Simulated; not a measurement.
Computed with DFT PBE, scalar-relativistic, plane waves, PAW. All cells share a 420 eV cutoff and Γ-centred k meshes spaced at most about 0.3 Å⁻¹ (about 0.25 or finer for metals, 2π included). No spin polarisation.

Temperature and zero-point effects are left out.

**Question.** Order these relaxed structures of MgCd2SeS2 by energy, lowest first, with the energy over the lowest of them.
A.

```
CELL_PARAMETERS angstrom
4.68753 0.00000 0.00000
-2.34376 4.05952 0.00000
0.00000 0.00000 8.15807
ATOMIC_POSITIONS crystal
Mg 0.66667 0.33333 0.00000
Cd 0.33333 0.66667 0.00000
Cd 0.33333 0.66667 0.50000
Se 0.00000 0.00000 0.50000
S 0.00000 0.00000 0.17272
S 0.00000 0.00000 0.82728
```

B.

```
CELL_PARAMETERS angstrom
5.27335 0.00000 0.00000
0.00000 5.27335 0.00000
0.00000 0.00000 5.45232
ATOMIC_POSITIONS crystal
Mg 0.00000 0.00000 0.00000
Cd 0.00000 0.50000 0.50000
Cd 0.50000 0.00000 0.50000
Se 0.00000 0.00000 0.50000
S 0.50000 0.50000 0.75866
S 0.50000 0.50000 0.24134
```

C.

```
CELL_PARAMETERS angstrom
-2.35963 2.35963 7.53014
2.35963 -2.35963 7.53014
2.35963 2.35963 -7.53014
ATOMIC_POSITIONS crystal
Mg 0.00000 0.00000 0.00000
Cd 0.31955 0.31955 0.00000
Cd 0.68045 0.68045 0.00000
Se 0.50000 0.50000 0.00000
S 0.25000 0.75000 0.50000
S 0.75000 0.25000 0.50000
```

D.

```
CELL_PARAMETERS angstrom
5.14158 0.00000 0.00000
0.00000 5.14158 0.00000
0.00000 0.00000 5.55182
ATOMIC_POSITIONS crystal
Mg 0.00000 0.00000 0.50000
Cd 0.50000 0.50000 0.25877
Cd 0.50000 0.50000 0.74123
Se 0.00000 0.00000 0.00000
S 0.00000 0.50000 0.00000
S 0.50000 0.00000 0.00000
```

**Answer.** C (0 meV/atom), B (178 meV/atom), A (196 meV/atom), D (227 meV/atom). Forms: C I4/mmm; B P4/mmm; A P-6m2; D P4/mmm. Counting S or Se atoms around Cd and Mg (for each partner element, those within 1.25 times its shortest distance or 1.15 times the sum of covalent radii, where it is the nearest in units of that sum or under 1.3; a plus sign parts groups by distance over the sum of covalent radii; the shortest distance is added where it exceeds 1.18 times the sum of covalent radii; a slash parts the counts of unlike sites): C has Mg 4 from 3.3 Å, Cd 5; B has Mg 2, Cd 2+4; A has Mg 6 from 3.1 Å, Cd 3/6 from 3.1 Å; D has Mg 2, Cd 4 from 2.9 Å. All come from invented guesses. The lowest form computed isn't among them: it has space group P-4m2 (No. 115), 26.3 Å³/atom and lies 0.34 eV/atom below the best shown.

The k mesh leaves some 4 meV/atom of noise in the energy of each metallic cell. Cells relaxed within their symmetry can be saddle points. Some types were kept out of the candidates beforehand, so the set may lack a known form.
